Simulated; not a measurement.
Wurtzite BeTe, relaxed with r2SCAN: 3 runs in a plane-wave code, each a calculation of independent-particle optics. It is hexagonal, P6_3mc (No. 186); conventional cell a = 3.987 Å, c = 6.581 Å, 22.65 Å³ an atom. Be has 4 Te at 2.45–2.46 Å; Te has 4 Be at 2.45–2.46 Å. (Calculated; spin-unpolarised; the phase may be known or hypothetical.)

```yaml
crystal:
  lattice:
    - [3.98661, 0.00000, 0.00000]
    - [-1.99331, 3.45251, 0.00000]
    - [0.00000, 0.00000, 6.58123]
  atoms:
    - { symbol: Be, position: [0.33333, 0.66667, 0.00073] }
    - { symbol: Be, position: [0.66667, 0.33333, 0.50073] }
    - { symbol: Te, position: [0.33333, 0.66667, 0.37427] }
    - { symbol: Te, position: [0.66667, 0.33333, 0.87427] }
```

On meshes this coarse, single peaks can be features of the mesh. No local fields, no excitons; the zone sum runs over the cells of the mesh, and ε∞ includes the bands left out of the spectrum. Up to four peaks are listed, those above 15 % of the tallest and inside the complete range; the four can differ from row to row.

```tsv
functional	k mesh	broadening (eV)	scissors (eV)	range (eV)	direct gap on the mesh before scissors (eV)	ε∞ xx	ε∞ yy	ε∞ zz	complete up to (eV)	tallest peaks of mean ε₂ (eV)
PBE	6×6×4	0.1	0.00	0–14	2.74	7.84	7.84	8.05	14.0	4.60 4.90
r2SCAN	6×6×4	0.1	0.00	0–14	3.20	7.02	7.02	7.18	14.0	5.05 5.35
PBE	6×6×4	0.1	0.79 (to HSE06)	0–14	2.74	6.98	6.98	7.14	14.0	5.40 5.70
```

The fundamental gap is indirect (2.24 eV with PBE on 6×6×4); the table holds the direct one.

Spin-orbit coupling is left out, which matters wherever the heavy atoms make up the band edges.

Cost: 3 timed runs behind this (inputs of 4 atoms) took 23 to 34 s of wall time each, on 4 threads of Arm Neoverse V2. Launch command: `dft run input.yaml --threads 4 --pin off --max-ram 3686MiB --backend cpu --events-out ev --progress --plain --runs-dir out`. The hosts were shared, so the times are rough. The program was a development build.
